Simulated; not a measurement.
These are results of DFT PBE, scalar-relativistic, plane waves, PAW, not measurements. All cells share a 420 eV cutoff and Γ-centred k meshes spaced at most about 0.3 Å⁻¹ (about 0.25 or finer for metals, 2π included). Collinear spin in cells that started with moments and kept them past the coarse steps, no spin elsewhere.

All energies are static (0 K, no zero-point motion). All come from trial cells, and lower structures may exist.

Problem. Which of these relaxed structures of MnSiIr is the lowest in energy?
A.

```
Mn Si Ir
1.0
     3.16995    0.00000    0.00000
     0.00000    3.16995    0.00000
     0.00000    0.00000    4.66167
Mn Si Ir
1 1 1
Direct
  0.50000 0.50000 0.00000
  0.00000 0.00000 0.00000
  0.50000 0.50000 0.50000
```

B.

```
Mn Si Ir
1.0
     3.90932    0.00000    0.00000
     0.00000    3.90932    0.00000
     0.00000    0.00000    9.85440
Mn Si Ir
2 2 2
Direct
  0.00000 0.00000 0.00000
  0.00000 0.00000 0.50000
  0.00000 0.00000 0.75340
  0.00000 0.00000 0.24660
  0.00000 0.50000 0.62312
  0.50000 0.00000 0.37688
```

C.

```
Mn Si Ir
1.0
     2.75513    0.00000    0.00000
     0.00000    3.93997    0.00000
     0.00000    0.00000    5.14341
Mn Si Ir
1 1 1
Direct
  0.00000 0.50000 0.00000
  0.50000 0.00000 0.50000
  0.00000 0.50000 0.50000
```

Solution. C. It has space group Pmmm (No. 47); the next, A, with space group P4/mmm (No. 123), lies 0.66 eV/atom higher. Largest moments: C 3.9 μB, A 1.0 μB, B 3.9 μB. Counting Si atoms around Ir and Mn (those within 1.25 times the shortest such distance or 1.15 times the sum of covalent radii, 1.27 where that leaves under three; the shortest distance is added where it exceeds 1.18 times the sum of covalent radii), the lowest has Mn 8 from 3.5 Å, Ir 4 and the next has Mn 4, Ir 8 from 3.2 Å. Even the lowest lies +0.23 eV/atom against the elements.

These runs have no spin–orbit coupling, which can matter for Ir. Another magnetic order may lie lower. Cells relaxed within their symmetry can be saddle points. Some types were kept out of the candidates beforehand, so the set may lack a known form.

Cost: 3 of the runs behind this (PBE cell relaxation; inputs of 3 to 6 atoms) took 3.1 to 14 min of wall time each, on one thread of Intel Xeon Platinum 8259CL (Skylake/Cascade Lake). Launch command: `dft run input.yaml --threads 1 --pin off --max-ram 2560MiB --backend cpu --events-out ev --progress --plain --runs-dir out`. The hosts were shared with other jobs. The program was a development build.
